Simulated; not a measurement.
# Relaxing vanadium (A15)

All numbers below come from an electronic-structure code, DFT, RPBE, plane waves (420 eV) with PAW, scalar-relativistic. (PAW data from PBE, frozen cores regenerated.)

k-point mesh 5×5×5, Fermi-Dirac smearing 0.1 eV, no spin polarisation. Cell and atoms relax.

Starting structure:

```yaml
crystal:
  lattice:
    - [4.8003007812, 0.0, 0.0]
    - [0.0, 4.8003007812, 0.0]
    - [0.0, 0.0, 4.8003007812]
  atoms:
    - { symbol: V, position: [0.0, 0.0, 0.0] }
    - { symbol: V, position: [0.5, 0.5, 0.5] }
    - { symbol: V, position: [0.25, 0.0, 0.5] }
    - { symbol: V, position: [0.75, 0.0, 0.5] }
    - { symbol: V, position: [0.5, 0.25, 0.0] }
    - { symbol: V, position: [0.5, 0.75, 0.0] }
    - { symbol: V, position: [0.0, 0.5, 0.25] }
    - { symbol: V, position: [0.0, 0.5, 0.75] }
hamiltonian:
  xc: rpbe
  pseudopotentials:
    kind: paw
    paw:
      V: "pseudopotentials/V.paw"
basis:
  ecutwfc: 420
  fft_grid_basis: typed
kpoints:
  mp_grid: { grid: [5, 5, 5], shift: [0, 0, 0] }
magnetization:
  spin_polarized: false
scf:
  occupations: { method: fermi_dirac, width: 0.1 }
relax:
  max_steps: 60
  f_tol: 0.01
  cell: {}
```

Task: The pressure at the start is 2.7 GPa. By how much does the volume change?

Result: From 13.83 to 14.04 Å³ per atom, 1.5 %. The final cell has a = 4.825 Å.

Task: How much energy does the relaxation gain?

Result: 1.8 meV per atom.

Cost: the RPBE relaxation behind this (8 atoms in its input) took 2.4 s on 4 threads of AMD EPYC 9R45 (Zen 5), with a peak memory of 0.55 GiB. Launch command: `dft run input.yaml --threads 4 --pin off --max-ram 8192MiB --backend cpu --events-out ev --progress --plain --runs-dir out`. The host was shared, so the time is rough. The program was a development build.
